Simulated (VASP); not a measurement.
The system is HfTaN3.

```
Hf Ta N
1.0
     1.50658   -4.99535    0.00262
     1.57602    5.01676    0.05303
     0.13623    0.03805    7.48659
Hf Ta N
2 2 6
Direct
  0.27265 0.75195 0.74755
  0.75893 0.25674 0.25680
  0.00764 0.00392 0.49561
  0.01706 0.01971 0.01253
  0.90533 0.10404 0.75834
  0.10300 0.92314 0.24399
  0.61431 0.33983 0.57219
  0.66563 0.39103 0.91581
  0.33621 0.61976 0.06969
  0.38619 0.64750 0.41845
```

The cell was built by a generator and needn't be a form met in nature.

| Item | Value |
| --- | --- |
| Program | VASP 6.6.1 |
| Task | relaxation of cell and atoms |
| Functional | PBE |
| Potentials or basis | VASP PAW PBE potentials, release 64 (Hf_pv, Ta_pv, N) |
| Cutoff | 520 eV |
| k mesh | 8 × 8 × 3 |
| Occupations | gaussian, width 0.15 eV |
| Spin | no spin polarisation |

At the start: pressure -7.1 GPa; volume 11.55 Å³/atom.

How do energy, volume and symmetry change on relaxing?

Over 44 steps the energy falls by 85.6 meV/atom and the volume is 11.21 Å³/atom (-2.9 %); space group C222_1 (No. 20, to 0.05 Å).

The path:
| step | energy change (eV) | largest force (eV/Å) | pressure (GPa) | volume (Å³) |
| --- | --- | --- | --- | --- |
| 1 | 0.0000 | 3.2605 | -7.12 | 115.48 |
| 3 | -0.6291 | 0.8233 | 3.09 | 110.88 |
| 5 | -0.7369 | 0.6489 | -2.51 | 112.71 |
| 7 | -0.7916 | 0.4280 | 0.97 | 111.25 |
| 9 | -0.8061 | 0.2236 | -0.63 | 111.72 |
| 11 | -0.8109 | 0.1353 | 0.52 | 111.27 |
| 13 | -0.8134 | 0.1452 | -0.31 | 111.56 |
| 15 | -0.8158 | 0.1170 | 0.28 | 111.39 |
| 17 | -0.8190 | 0.1203 | -0.12 | 111.62 |
| 19 | -0.8195 | 0.1279 | -0.38 | 111.72 |
| 21 | -0.8210 | 0.1430 | 0.13 | 111.60 |
| 23 | -0.8232 | 0.1467 | -0.12 | 111.68 |
| 25 | -0.8245 | 0.2080 | -0.34 | 111.76 |
| 27 | -0.8285 | 0.2302 | 0.24 | 111.61 |
| 29 | -0.8292 | 0.2379 | 0.55 | 111.53 |
| 31 | -0.8375 | 0.2150 | 0.23 | 111.82 |
| 33 | -0.8401 | 0.2207 | 0.13 | 112.01 |
| 35 | -0.8403 | 0.2140 | 0.07 | 112.07 |
| 37 | -0.8468 | 0.1964 | -0.38 | 112.36 |
| 39 | -0.8525 | 0.1525 | 0.58 | 111.83 |
| 41 | -0.8543 | 0.0798 | -0.18 | 112.09 |
| 43 | -0.8553 | 0.0382 | 0.07 | 112.05 |
| 44 | -0.8556 | 0.0272 | -0.04 | 112.09 |

Final structure:
```yaml
crystal:
  lattice:
    - [1.52874, -4.95444, 0.00153]
    - [1.53008, 4.95464, -0.00126]
    - [0.00003, -0.00254, 7.39638]
  atoms:
    - { symbol: Hf, position: [0.26430, 0.74682, 0.74898] }
    - { symbol: Hf, position: [0.74731, 0.26297, 0.24955] }
    - { symbol: Ta, position: [0.93943, 0.93834, 0.49900] }
    - { symbol: Ta, position: [0.07647, 0.07564, 0.99902] }
    - { symbol: N, position: [0.91447, 0.09717, 0.74919] }
    - { symbol: N, position: [0.09796, 0.91342, 0.24902] }
    - { symbol: N, position: [0.64266, 0.36276, 0.56993] }
    - { symbol: N, position: [0.65004, 0.37077, 0.92744] }
    - { symbol: N, position: [0.37069, 0.64876, 0.07082] }
    - { symbol: N, position: [0.36363, 0.64097, 0.42802] }
```

Run time: the PBE cell relaxation behind this (10 atoms in its input) took 38 min of wall time on 4 MPI ranks of Intel Xeon Platinum 8488C (Sapphire Rapids). The command was `mpirun -np 4 vasp_std > vasp.out`. The host was shared with other jobs.
